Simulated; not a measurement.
Level of theory: DFT PBE, scalar-relativistic, plane waves, PAW. All cells share a 420 eV cutoff and Γ-centred k meshes spaced at most about 0.3 Å⁻¹ (about 0.25 or finer for metals, 2π included). No spin polarisation.

These are static total energies at zero pressure.

Two forms of CdHg2S3 were relaxed alike.

A.

```
CELL_PARAMETERS angstrom
3.50517 -2.32469 0.00000
3.50517 2.32469 0.00000
-1.03969 0.00000 9.73362
ATOMIC_POSITIONS crystal
Cd 0.35488 0.64512 0.00000
Hg 0.99606 0.26196 0.67236
Hg 0.73804 0.00394 0.32764
S 0.92988 0.55966 0.15121
S 0.54081 0.45919 0.50000
S 0.44033 0.07013 0.84879
```

B.

```
CELL_PARAMETERS angstrom
-2.11215 2.11215 8.94124
2.11215 -2.11215 8.94124
2.11215 2.11215 -8.94124
ATOMIC_POSITIONS crystal
Cd 0.00000 0.00000 0.00000
Hg 0.66594 0.66594 0.00000
Hg 0.33406 0.33406 0.00000
S 0.41825 0.91825 0.50000
S 0.08175 0.58175 0.50000
S 0.75000 0.25000 0.50000
```

Question: Which is lower in energy, and by how much?

Answer: B is lower, by 25 meV/atom. A has space group C2 (No. 5), 26.4 Å³/atom and a gap of 1.44 eV on its mesh; B has Cd and Hg ordered on zinc blende sites, space group I-4m2 (No. 119), 26.6 Å³/atom and no gap. Counting S atoms around Cd and Hg (those within 1.25 times the shortest such distance or 1.15 times the sum of covalent radii, 1.27 where that leaves under three), A has Cd 4, Hg 2 and B has Cd 4, Hg 4. In A, Cd is surrounded by 4 S at 2.56–2.64 Å; around Hg lie 2 S at 2.37–2.38 Å; S on a site of symmetry 1 has 1 Hg at 2.37 Å and 2 Cd at 2.56–2.64 Å; 1 more site not described. In B, around Cd lie 4 S at 2.57 Å; Hg has 4 S at 2.59 Å; S on a site of symmetry 2mm has 2 Cd at 2.57 Å and 2 Hg at 2.59 Å; 1 more site not described. Both come from invented guesses.

The k mesh leaves some 4 meV/atom of noise in the energy of each metallic cell. Spin–orbit coupling, which can matter for Hg, is left out. Kohn–Sham gaps at this level usually fall short of measured ones. The missing spin–orbit coupling can work the other way here. Cells relaxed within their symmetry can be saddle points.
